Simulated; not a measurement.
Theory: DFT PBE, scalar-relativistic, plane waves, PAW. Settings: cutoff 420 eV, Γ-centred meshes spaced at most about 0.3 Å⁻¹, and about 0.25 Å⁻¹ or finer for metals (2π included), Gaussian smearing. No spin polarisation in the final relaxations.

All energies are static (0 K, no zero-point motion).

Two relaxed structures of ScTa3F:

1.

Space group P4mm (No. 99). a = 4.053 Å, b = 4.053 Å, c = 5.613 Å, α = 90.00°, β = 90.00°, γ = 90.00°
```csv
atom,site,symmetry,x,y,z
Sc,1a,4mm,0.0000,0.0000,0.0363
Ta,2c,2mm.,0.0000,0.5000,0.4641
Ta,1b,4mm,0.5000,0.5000,0.1050
F,1b,4mm,0.5000,0.5000,0.7032
```

2.

Space group P-6m2 (No. 187). a = 4.317 Å, b = 4.317 Å, c = 6.215 Å, α = 90.00°, β = 90.00°, γ = 120.00°
```csv
atom,site,symmetry,x,y,z
Sc,1a,-6m2,0.0000,0.0000,0.0000
Ta,2h,3m.,0.3333,0.6667,0.7223
Ta,1b,-6m2,0.0000,0.0000,0.5000
F,1f,-6m2,0.6667,0.3333,0.5000
```

Question: Which is lower in energy, and by how much?

Answer: Cell 1 is lower, by 0.59 eV/atom. Cell 1 has space group P4mm (No. 99), 18.4 Å³/atom and no gap on its mesh; cell 2 has space group P-6m2 (No. 187), 20.1 Å³/atom and no gap. Counting Sc or Ta atoms around F (for each partner element, those within 1.25 times its shortest distance or 1.15 times the sum of covalent radii, where it is the nearest in units of that sum or under 1.3; a plus sign parts groups by distance over the sum of covalent radii), cell 1 has F 5 and cell 2 has F 3+6. The denser one is the lower, and pressure would at first widen the difference. Both come from invented guesses. A third cell relaxed alike, in P4/mmm, lies 0.54 eV/atom below the lower of the two.

These runs have no spin–orbit coupling, which can matter for Ta. Cells relaxed within their symmetry can be saddle points.

Cost: 3 of the runs behind this (PBE cell relaxation; inputs of 5 atoms) took 4.2 to 5.2 min of wall time each, on one thread of Intel Xeon at 2.5 GHz (Skylake/Cascade Lake). Launch command: `dft run input.yaml --threads 1 --pin off --max-ram 2560MiB --backend cpu --events-out ev --progress --plain --runs-dir out`. The hosts were shared, and the program was a development build.
